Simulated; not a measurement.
Input and command of a calculation (plane waves; scalar-relativistic PAW potentials unless the input names others):

```yaml
crystal:
  lattice:
    - [3.3872, 0.0, 0.0]
    - [0.0, 3.3872, 0.0]
    - [0.0, 0.0, 3.3872]
  atoms:
    - { symbol: Zn, position: [0.0, 0.0, 0.0] }
    - { symbol: Se, position: [0.5, 0.5, 0.5] }
basis:
  ecutwfc: 30
kpoints:
  mp_grid: { grid: [12, 12, 12] }
hamiltonian:
  xc: pbe
scf:
  occupations: { method: fermi_dirac, width: 0.15 }
  max_iter: 80
output:
  forces: true
  eigenvalues: true
  stress: true
```

```bash
dft run input.yaml --threads 1 --pin off --max-ram 1228MiB --backend cpu --events-out ev --progress --plain --runs-dir out
```

Task: What will the program do with this input?

Result: The program refuses it, because of a cutoff far too low (basis.ecutwfc: 420 → 30). With the sound run's settings it is accepted.

Abridged log:
```
Error: inconsistent input (basis.ecutwfc, kpoints): the smallest per-k basis holds n_pw = 8 plane waves (k-point 80, counted from 0 among those solved) but the deck needs at least 15 band(s) per channel, and no run solves more bands than the smallest per-k basis has plane waves; raise basis.ecutwfc until the smallest per-k basis, which caps the automatic band count, holds at least 15 plane waves
```